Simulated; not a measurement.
Input

```yaml
crystal:
  lattice:
    - [-1.5196728579, 1.2458569271, 1.1117990192]
    - [1.2458569271, -1.5196728579, 1.1117990192]
    - [2.747936893, 2.747936893, -1.613293398]
  atoms:
    - { symbol: Be, position: [0.9583892371, 0.0416107629, 1.0] }
    - { symbol: Be, position: [0.7916107629, 0.2083892371, 0.5] }
hamiltonian:
  xc: pbesol
  pseudopotentials:
    kind: paw
    paw:
      Be: "pseudopotentials/Be.paw"
basis:
  ecutwfc: 420
  fft_grid_basis: typed
kpoints:
  mp_grid: { grid: [20, 20, 10], shift: [0, 0, 0] }
magnetization:
  spin_polarized: false
scf:
  occupations: { method: fermi_dirac, width: 0.1 }
  lower_state_search: "off"
output:
  stress: true
```

and its output:

```
Warning: the record states the generating functional pbe (its physics header spells it `PBE`), which answers neither for hamiltonian.xc's functional nor for the pbesol family's — results may be inconsistent (PPs are generated against a specific XC)
Engine: dft, x86_64-unknown-linux-gnu
Pseudopotentials: kind: paw
Pseudopotential: Be, paw, valence charge 2, recommended cutoff 420 eV (normal) 
Functional definition: PBEsol
  exchange = pbesol_x
  correlation = pbesol_c
Crystal: 2 atoms, lattice volume = 15.677 Å³
Basis set: ecut = 420 eV, 311 PW (Γ)
Bands: 6, of which v1, the nominal top of the filled ones, is band 2 counted from 1 (1 counted from 0)
Symmetry: 4 space group operations
Space group: C2/c (ITA 15), of the structure as read, at distance tolerance 2.5e-5 Å
k-points: 1062 of 4000
Non-local potential: Be, projectors of the file, l = 0: 2, l = 1: 2, l = 2: 1
PAW form: soft (Blöchl's): semilocal exchange-correlation on the pseudo side does not see the compensation charge
PAW frozen core: Be, regenerated for the run's functional, and the local potential with it (the file was generated under x = pbe(κ = 0.804, μ = 0.2195149727645171), c = pbe(β = 0.06672455060314922))
PAW one-centre angular grid: Be, 110 points (default); XC on 64 Gauss nodes
Initial density: superposition of atomic densities (neutral atoms: chi_scale 0, normalization atom), corrected by the library's trained network
Initial wavefunctions: pseudopotential atomic-orbital guess
Functional: x = pbesol(κ = 0.804, μ = 0.12345679012345678), c = pbesol(β = 0.046)
SCF iter   1: F=—  HF=-180.702962 eV  |F-HF|=—  |Δ(HF+E_count)|=         —  Δρ=1.50e-3  dr2=2.71e-4  ethr=1.77e-3  ⟨swp⟩=5.4  Hψ=55360  notcnv=0
SCF iter   2: F=—  HF=-180.702885 eV  |F-HF|=—  |Δ(HF+E_count)|=   7.67e-5  Δρ=9.20e-4  dr2=1.04e-4  ethr=6.77e-6  ⟨swp⟩=1.3  Hψ=15174  notcnv=0
SCF iter   3: F=—  HF=-180.702829 eV  |F-HF|=—  |Δ(HF+E_count)|=   5.60e-5  Δρ=2.53e-5  dr2=4.43e-8  ethr=2.59e-6  ⟨swp⟩=1.1  Hψ=6475  notcnv=0
SCF iter   4: F=—  HF=-180.702829 eV  |F-HF|=—  |Δ(HF+E_count)|=   5.93e-7  Δρ=5.39e-6  dr2=3.77e-9  ethr=1.11e-9  ⟨swp⟩=2.0  Hψ=8521  notcnv=0
iter 5 did not close the SCF: its close was put off for the readings that it lacked (scf_convergence_deferred on its scf_iter line)
SCF iter   5: F=-180.702829 eV  HF=-180.702829 eV  |F-HF|=2.05e-12  |Δ(HF+E_count)|=   1.19e-9  Δρ=2.72e-7  dr2=7.85e-12  ethr=9.42e-11  ⟨swp⟩=1.0  Hψ=6372  notcnv=0
SCF iter   6: F=-180.702829 eV  HF=-180.702829 eV  |F-HF|=8.53e-14  |Δ(HF+E_count)|=  2.30e-12  Δρ=3.22e-8  dr2=1.03e-13  ethr=1.00e-12  ⟨swp⟩=1.0  Hψ=15931  notcnv=0
SCF 1 converged in 6 iterations: F = -180.702829 eV  dr2 = 1.03e-13
SCF converged after 6 iterations
Free energy (F): -180.702829 eV
Harris-Foulkes:  -180.702829 eV  (|F-HF|=8.53e-14)
Internal energy: -180.698281 eV  (E = F + TS)
E sigma→0 (E₀):  -180.700555 eV
Entropy (-TS):   -0.004548 eV (-2.274 meV/atom)
Fermi energy:    8.117026 eV
--- Per-component energies (eV) ---
  E_band       = 12.407226
  E_kinetic    = 42.370388
  E_local      = 5.690046  (includes V_loc(G=0)·N_el)
  E_nonlocal   = 8.870632
  E_hartree    = 0.082377
  E_xc         = -39.525450
  E_vxc        = -41.947062  (∫ρ·V_xc dr)
  E_paw        = -114.477040  (= ΣΔE_a)
  E_vpaw       = -2.741531  (= ΣTr[D̂ρ^β])
  E_aug_tail   = -0.000001  (compensation charges beyond the density's cutoff)
  E_ewald      = -83.728294
  E_core_change = 0.019063  (= ΣΔE_core)
  E_smearing   = -0.004548  (= −TS)
  E_closure    = 0.000000  (closes the sum)
  Σ components = -180.702829   (vs F -180.702829, Δ=0.00e0)
--- Stress (GPa, compression-positive) ---
        0.005898      -0.153375      -0.061912
       -0.153375       0.005898      -0.061912
       -0.061912      -0.061912       0.062831
  P = ⅓ Tr σ = 0.0249 GPa (0.249 kbar)
```

Time and hardware: the PBEsol equation of state behind this (2 atoms in its input) took 1.7 s (wall time) on 2 threads (processor not recorded). The program was a development build.
